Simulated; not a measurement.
## H started in the widest void in zincblende ZnSe, 65 atoms, charge +1

All numbers come from an electronic-structure code (PAW, plane waves, no spin–orbit coupling) at the single k point (¼, ¼, ¼) without its symmetry partners. The atoms were relaxed with PBEsol in a fixed cell; other functionals are single points on those atoms unless said otherwise. The valence top and gap of the host come from its small cell on a dense mesh, with the band extrema sought between the mesh points, lined up by the mean potential, PBEsol gap 1.24 eV, HSE06 gap 2.50 eV. The charge correction uses an assumed dielectric constant of 8.6.

Relaxed structure:

```xyz
65
Lattice="11.2667 0.0000 0.0000 0.0000 11.2667 0.0000 0.0000 0.0000 11.2667" Properties=species:S:1:pos:R:3 pbc="T T T"
Zn   11.2603   11.2627    0.0408
Zn    0.0006    0.0031    5.6551
Zn    0.0017    5.6096    0.0485
Zn   11.2554    5.6163    5.6619
Zn    5.6074    0.0040    0.0483
Zn    5.6142   11.2575    5.6620
Zn    5.6146    5.6167    0.0347
Zn    5.2224    5.2251    5.2673
Zn    2.8009    2.8031    0.0346
Zn    2.7641    2.7662    5.6616
Zn    2.8023    8.4465    0.0400
Zn    2.7721    8.4456    5.6937
Zn    8.4442    2.8045    0.0400
Zn    8.4430    2.7747    5.6939
Zn    8.4509    8.4533    0.0549
Zn    8.5395    8.5413    5.5957
Zn    2.8007   11.2564    2.8482
Zn    2.8035   11.2616    8.4908
Zn    2.7647    5.6162    2.8122
Zn    2.7730    5.6488    8.4892
Zn    8.4443   11.2611    2.8513
Zn    8.4514    0.0088    8.4976
Zn    8.4431    5.6485    2.8198
Zn    8.5418    5.5515    8.5886
Zn   11.2540    2.8029    2.8482
Zn   11.2593    2.8056    8.4906
Zn   11.2588    8.4466    2.8513
Zn    0.0068    8.4538    8.4977
Zn    5.6139    2.7671    2.8125
Zn    5.6469    2.7757    8.4892
Zn    5.6464    8.4455    2.8198
Zn    5.5489    8.5432    8.5884
Se    1.3963    1.3985    1.4437
Se    1.3837    1.3858    7.0856
Se    1.3839    7.0403    1.4321
Se    1.3744    7.0280    7.0722
Se    7.0379    1.3862    1.4323
Se    7.0257    1.3768    7.0722
Se    7.0250    7.0272    1.4217
Se    7.2468    7.2487    7.2962
Se    4.2075    4.2098    1.4395
Se    4.1678    4.1700    7.1035
Se    4.2099    9.8454    1.4443
Se    4.2019    9.8494    7.0673
Se    9.8431    4.2121    1.4444
Se    9.8473    4.2042    7.0673
Se    9.8528    9.8550    1.4497
Se    9.8778    9.8799    7.0942
Se    4.2070    1.3945    4.2548
Se    4.2098    1.4003    9.8896
Se    4.1672    7.0606    4.2149
Se    4.2014    7.0231    9.8948
Se    9.8434    1.3993    4.2574
Se    9.8531    1.4042    9.8988
Se    9.8478    7.0221    4.2498
Se    9.8785    7.0505    9.9260
Se    1.3924    4.2090    4.2545
Se    1.3977    4.2118    9.8898
Se    1.3968    9.8460    4.2573
Se    1.4021    9.8554    9.8990
Se    7.0581    4.1698    4.2152
Se    7.0214    4.2039    9.8948
Se    7.0202    9.8498    4.2500
Se    7.0480    9.8803    9.9257
H     6.3801    6.3791    6.4315
```

Chemical potentials μ are those of reference phases of the elements at zero temperature by the same functional (the usual solids, diamond for C, grey Sn, and the molecules H2, N2, O2, F2, Cl2, Br2 and S8).

| functional | E(defect) − E(host) − Σ nμ + q·E_VBM (eV) | monopole (eV) | alignment (eV) | formation energy at E_F = VBM (eV) | moment (μB) | wall time, shared host |
| --- | --- | --- | --- | --- | --- | --- |
| PBEsol | 0.35 | 0.21 | -0.08 | 0.48 | 0 (no spin) | 28 s on NVIDIA GB300 (relaxation) |
| HSE06 | 0.07 | 0.21 | -0.08 | 0.20 | 0 (no spin) | 64 s on NVIDIA GB300 |

**Question.** How does the monopole term follow by hand for this cubic cell?

**Answer.** q²·α·e²/(4πε₀)/(2εL) with the Madelung constant α = 2.837 and e²/4πε₀ = 14.40 eV·Å: 1 × 2.837 × 14.40 / (2 × 8.6 × 11.267) = 0.21 eV.

HSE06 one-electron levels near the gap (the ten most localised at most), from the host's valence top, not corrected for the charge's images:

```csv
level (eV),spin,filling,atoms sharing it,element of the atom with most weight
-0.09,both,2.00,47.5,spread
-0.08,both,2.00,47.5,spread
```

All elements are taken at their own reference at once; growth conditions shift these energies, within the limits that competing phases set.

One k point and a cell of this size can leave errors of several tenths of an eV in such numbers.
